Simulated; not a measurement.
CsI, CsCl type, relaxed with r2SCAN. It is cubic, Pm-3m (No. 221); conventional cell a = 4.608 Å, 48.93 Å³ an atom. Cs has 8 I at 3.99 Å; I has 8 Cs at 3.99 Å.

The axes x, y and z are those of this cell:
```
Cs I
1.0
     4.60814    0.00000    0.00000
     0.00000    4.60814    0.00000
     0.00000    0.00000    4.60814
Cs I
1 1
Direct
  0.00000 0.00000 0.00000
  0.50000 0.50000 0.50000
```

Unstrained: With PBE the valence top lies at M and the conduction bottom at Γ, 3.802 eV higher; the smallest vertical gap, at Γ, is 3.891 eV. With r2SCAN the valence top lies at M and the conduction bottom at Γ, 4.517 eV higher; the smallest vertical gap, at Γ, is 4.607 eV. HSE06 gives an indirect gap of 4.794 eV, from M to Γ; the least direct gap is 4.891 eV at Γ. Meshes: PBE 6×6×6, r2SCAN 6×6×6, HSE06 4×4×4. Strains are changes of length per length. After each strain the atoms were relaxed again with r2SCAN within the symmetry that the strain leaves, so tilts or polar shifts that break it weren't tested; points keep the names that they have in the unstrained zone. The values are computed, spin-unpolarised, and not measurements.

Task: Apply isotropic +1.95 % on every length. How far does the gap move, against the unstrained cell?

Result: PBE: the gap goes from 3.802 to 3.628 eV (-0.174 eV). r2SCAN: the gap goes from 4.517 to 4.319 eV (-0.198 eV). HSE06: the gap goes from 4.794 to 4.606 eV (-0.188 eV). The r2SCAN energy rises by 5.5 meV an atom.

Task: One strain changed the r2SCAN stress by xx +0.23, yy +0.23, zz +0.84 GPa (compression positive) and the gap by -0.017 eV (PBE), -0.060 eV (r2SCAN), -0.017 eV (HSE06). Which kind of strain was it, and roughly how large?

Result: Uniaxial -3.21 % along z, other directions held. The pattern of the stress gives the kind; the size needs the stiffness, so it is an estimate.

Task: Apply biaxial +0.38 % in x and y, z held. How far does the gap move, against the unstrained cell?

Result: PBE: the gap goes from 3.802 to 3.767 eV (-0.035 eV). r2SCAN: the gap goes from 4.517 to 4.478 eV (-0.039 eV). HSE06: the gap goes from 4.794 to 4.758 eV (-0.036 eV). The r2SCAN energy rises by 0.1 meV an atom.

No spin-orbit coupling is included; it can move band edges with weight on the heavy atoms by tenths of an eV.

The meshes of the hybrids are coarse, so their gaps aren't converged to the digits shown.

Wall-clock times with 2 atoms in the input: PBE band structure, 2 s on 2 threads; PBE single point (3 runs), 2.3 to 3.7 s each on 4 threads; PBE relaxation, 4.2 s on 2 threads; r2SCAN single point (4 runs), 3.3 to 7.2 s each on 2 to 4 threads; r2SCAN relaxation, 9.3 s on 2 threads; HSE06 single point (4 runs), 34 to 84 s each on 2 to 4 threads. The processor wasn't recorded. Launch command of the longest: `dft run input.yaml --threads 4 --pin off --max-ram 3686MiB --backend cpu --events-out ev --progress --plain --runs-dir out`. Each time covers all that its run computed. The program was a development build.
